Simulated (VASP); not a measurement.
The system is LaSe.

```
CELL_PARAMETERS angstrom
0.00000 3.02578 3.02578
3.02578 0.00000 3.02578
3.02578 3.02578 0.00000
ATOMIC_POSITIONS crystal
La 0.00000 0.00000 0.00000
Se 0.50000 0.50000 0.50000
```

The cell was built by a generator and needn't be a form met in nature.

| Item | Value |
| --- | --- |
| Program | VASP 6.6.1 |
| Task | relaxation of cell and atoms |
| Functional | PBE |
| Potentials or basis | VASP PAW PBE potentials, release 64 (La, Se) |
| Cutoff | 600 eV |
| k mesh | 5 × 5 × 5 |
| Occupations | fermi-dirac, width 0.1159 eV |
| Spin | no spin polarisation |

At the start: pressure 1.9 GPa; volume 27.70 Å³/atom.

Question: How do energy, volume and symmetry change on relaxing?

Answer: Over 3 steps the energy falls by 4.3 meV/atom and the volume is 28.45 Å³/atom (+2.7 %); space group Fm-3m (No. 225, to 0.05 Å).

The path:
```csv
step,energy change (eV),largest force (eV/Å),pressure (GPa),volume (Å³)
1,0.0000,0.0000,1.93,55.40
2,-0.0032,0.0000,-1.39,58.12
3,-0.0087,0.0000,0.00,56.89
```

Final structure:
```
La Se
1.0
     0.00000    3.05261    3.05261
     3.05261    0.00000    3.05261
     3.05261    3.05261    0.00000
La Se
1 1
Direct
  0.00000 0.00000 0.00000
  0.50000 0.50000 0.50000
```

Timing: the PBE cell relaxation behind this (2 atoms in its input) took 58 s on one MPI rank of Intel Xeon Platinum 8259CL (Skylake/Cascade Lake). Command: `mpirun -np 1 vasp_std > vasp.out`. The host was shared with other jobs.
